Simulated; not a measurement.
All numbers below come from an electronic-structure code, DFT PBE, scalar-relativistic, plane waves, PAW. Settings: cutoff 420 eV, Γ-centred meshes spaced at most about 0.3 Å⁻¹, and about 0.25 Å⁻¹ or finer for metals (2π included), Gaussian smearing. No spin polarisation.

These are static total energies at zero pressure.

Two forms of Rb5Yb were relaxed alike.

A.

```yaml
crystal:
  lattice:
    - [0.00000, 6.27790, 6.27790]
    - [6.27790, 0.00000, 6.27790]
    - [6.27790, 6.27790, 0.00000]
  atoms:
    - { symbol: Rb, position: [0.12277, 0.62574, 0.62574] }
    - { symbol: Rb, position: [0.62574, 0.12277, 0.62574] }
    - { symbol: Rb, position: [0.62574, 0.62574, 0.12277] }
    - { symbol: Rb, position: [0.62574, 0.62574, 0.62574] }
    - { symbol: Rb, position: [0.25000, 0.25000, 0.25000] }
    - { symbol: Yb, position: [0.00000, 0.00000, 0.00000] }
```

B.

```yaml
crystal:
  lattice:
    - [8.39017, 0.00000, 0.00000]
    - [-4.19509, 7.26610, 0.00000]
    - [0.00000, 0.00000, 7.88143]
  atoms:
    - { symbol: Rb, position: [0.68073, 0.00000, 0.00000] }
    - { symbol: Rb, position: [0.00000, 0.68073, 0.00000] }
    - { symbol: Rb, position: [0.31927, 0.31927, 0.00000] }
    - { symbol: Rb, position: [0.33333, 0.66667, 0.50000] }
    - { symbol: Rb, position: [0.66667, 0.33333, 0.50000] }
    - { symbol: Yb, position: [0.00000, 0.00000, 0.50000] }
```

Question: Which would you expect to be lower, and how large is the difference?

Answer: B is lower, by 57 meV/atom. A has space group F-43m (No. 216), 82.5 Å³/atom and no gap on its mesh; B has Rb and Yb ordered on hcp sites, space group P-62m (No. 189), 80.1 Å³/atom and no gap. Counting all near atoms (those within 1.25 times the shortest distance at each site; a plus sign parts nearer from farther groups; a slash parts the counts of unlike sites), A has Rb 6+6/16, Yb 16 and B has Rb 12, Yb 12. Even the lower one lies +0.14 eV/atom against the reference forms of the elements (uncorrected), so neither is stable at this level. Both come from invented guesses.

The 4f shell of Yb is treated without a Hubbard U. Cells relaxed within their symmetry can be saddle points.
